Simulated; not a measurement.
# YbAg (CsCl type): zero-pressure volume and bulk modulus with RPBE + D4

The task here is to estimate one member of a computed series from the others.

Method: DFT RPBE + D4, scalar-relativistic, plane waves, PAW.

**The system as given**

Symmetry: Pm-3m, No. 221, cubic system. Conventional cell: a = 3.679 Å, b = 3.679 Å, c = 3.679 Å, α = 90.00°, β = 90.00°, γ = 90.00°. Around Yb (site symmetry m-3m) lie 8 Ag at 3.19 Å. Ag (site symmetry m-3m) is surrounded by 8 Yb at 3.19 Å.

Structure file:

```
Yb Ag
1.0
     3.67870    0.00000    0.00000
     0.00000    3.67870    0.00000
     0.00000    0.00000    3.67870
Yb Ag
1 1
Direct
  0.00000 0.00000 0.00000
  0.50000 0.50000 0.50000
```

An earlier run on this cell at PBE gave -0.24 GPa at 24.892 Å³/atom (8×8×8 mesh), no gap.

Set-up of the first run:

input.yaml reads:

```yaml
crystal:
  lattice:
    - [3.6786991306, 0.0, 0.0]
    - [0.0, 3.6786991306, 0.0]
    - [0.0, 0.0, 3.6786991306]
  atoms:
    - { symbol: Yb, position: [0.0, 0.0, 0.0] }
    - { symbol: Ag, position: [0.5, 0.5, 0.5] }
basis:
  ecutwfc: 420
  ecutrho_ratio: 4
kpoints:
  mp_grid: { grid: [8, 8, 8] }
hamiltonian:
  xc: rpbe
  dispersion: d4
scf:
  occupations: { method: gaussian, width: 0.05 }
output:
  forces: true
  stress: true
  eigenvalues: true
```

The run is started by

```bash
$ dft run input.yaml --threads 4 --pin off --max-ram 6144MiB --backend cpu --events-out ev --progress --plain --runs-dir out
```

Steps of the session up to this table: At the given cell; Stepping to 24.666 Å³/atom; Stepping to 24.138 Å³/atom; Volume × 0.98 of the new zero; Volume × 1.02 of the new zero; Volume × 0.96 of the new zero; Volume × 1.04 of the new zero.

One table of the session follows, with a row left open; its other results are not shown here.

It belongs to the step «Energy and pressure against volume». 

```
volume (Å³/atom)  energy (meV/atom)  pressure (GPa)
          23.172               6.24            2.08
          23.655                  ?               ?
          24.138               0.00            0.00
          24.621               1.38           -0.90
          25.103               5.30           -1.70
```

Q: Estimate the row for volume (Å³/atom) = 23.655 from the others.

Worked estimate for «energy (meV/atom)». A straight line through the neighbours (23.172, 6.24) and (24.138, 0.00) gives 6.24 + (0.00 − 6.24) × (23.655 − 23.172) / (24.138 − 23.172) = 3.12; a parabola fitted to 3 rows on both sides gives 1.62.

**Answer.** energy (meV/atom): 1.54; pressure (GPa): 0.99. In «energy (meV/atom)» the line misses by +1.58 and the parabola by +0.08.

Run times: 8 of the runs behind this (inputs of 2 atoms) needed 1 to 1.2 s of wall time each (median 1.1 s), on 4 threads of Arm Neoverse V1. Among them: PBE single point, 1 s. The hosts were shared, and the program was a development build.
